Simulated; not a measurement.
FeP₂: from a trial structure to a relaxed crystal

Theory: DFT PBE, scalar-relativistic, plane waves, PAW. Cutoff 420 eV, Γ-centred k mesh, Gaussian smearing, no spin polarisation in the final step.

This is the end of a relaxation of cell and atoms.

```
CELL_PARAMETERS angstrom
1.87736 1.08390 3.15492
-1.87736 1.08390 3.15492
0.00000 -2.16779 3.15492
ATOMIC_POSITIONS crystal
Fe 0.00000 0.00000 0.00000
P 0.75305 0.75305 0.75305
P 0.24695 0.24695 0.24695
```

Energies over the elements count from the elements' standard structures at the same level, with no empirical corrections.

(1) What space group does it have?

(2) What is its formation energy per atom?

(3) Is it a metal?

Answers

(1) R-3m (No. 166). Conventional cell: a = 3.755 Å, c = 9.465 Å. Around Fe lie 8 P at 2.32–2.34 Å; around P lie 4 Fe at 2.32–2.34 Å and 6 P at 2.65–2.72 Å.

(2) -0.24 eV/atom.

(3) Yes, bands cross the Fermi level on the 18×18×18 mesh.

The final run used a 18×18×18 mesh on its 3-atom cell and 0.10 eV smearing. The k mesh leaves about 4 meV/atom of noise in metals. The cell came from a trial start, so FeP₂ may not exist in this structure.

Cost: 3 runs of about 1.4 core-minutes in all, on Intel Xeon 6975P-C (Granite Rapids) (shared hosts).